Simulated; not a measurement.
How an unstable Ti3CuPt structure lowers its energy

Computed with DFT PBE, scalar-relativistic, plane waves, PAW. All cells share a 420 eV cutoff and Γ-centred k meshes spaced at most 0.3 Å⁻¹ (0.19 for metals, 2π included).

The start was the cubic perovskite type (Pm-3m, No. 221), relaxed within its symmetry. A cell of 5 atoms (1 times the primitive one) was then disturbed at random, relaxed without symmetry and relaxed once more on a fine mesh. For metals, differences of a few meV/atom aren't resolved. Spin–orbit coupling is left out.

Before:

```
Ti Cu Pt
1.0
     4.78845    0.00000    0.00000
     0.00000    4.78845    0.00000
     0.00000    0.00000    4.78845
Ti Cu Pt
3 1 1
Direct
  0.00000 0.50000 0.50000
  0.50000 0.00000 0.50000
  0.50000 0.50000 0.00000
  0.00000 0.00000 0.00000
  0.50000 0.50000 0.50000
```

After:

```
Ti Cu Pt
1.0
     4.32973    0.00000    0.00000
     0.00000    2.14678    4.67968
     0.00000   -2.14678    4.67968
Ti Cu Pt
3 1 1
Direct
  0.50000 0.85881 0.85881
  0.00000 0.65013 0.65013
  0.00000 0.32282 0.32282
  0.50000 0.17439 0.17439
  0.00000 0.99460 0.99460
```

**Question.** Is this a distortion of the same structure or a reconstruction, and what lowers the energy?

**Answer.** A reconstruction, from Pm-3m (No. 221) to Amm2 (No. 38). Each Ti has on average 6 Ti contacts in place of 8, shorter on average (3.39 → 2.95 Å); Cu–Ti bonds form, at 2.57 Å where the closest pair was 3.39 Å apart; each Pt has on average 7 Ti contacts in place of 6, longer on average (2.39 → 2.66 Å); Cu–Pt bonds form, at 2.74 Å.

**Question.** What does it gain?

**Answer.** 765 meV/atom, with the volume going from 21.96 to 17.40 Å³/atom. Against the elements the energy goes from 0.57 to -0.20 eV/atom.

Cost: 4 runs of about 22 core-minutes in all, on Arm Neoverse V2 (shared hosts).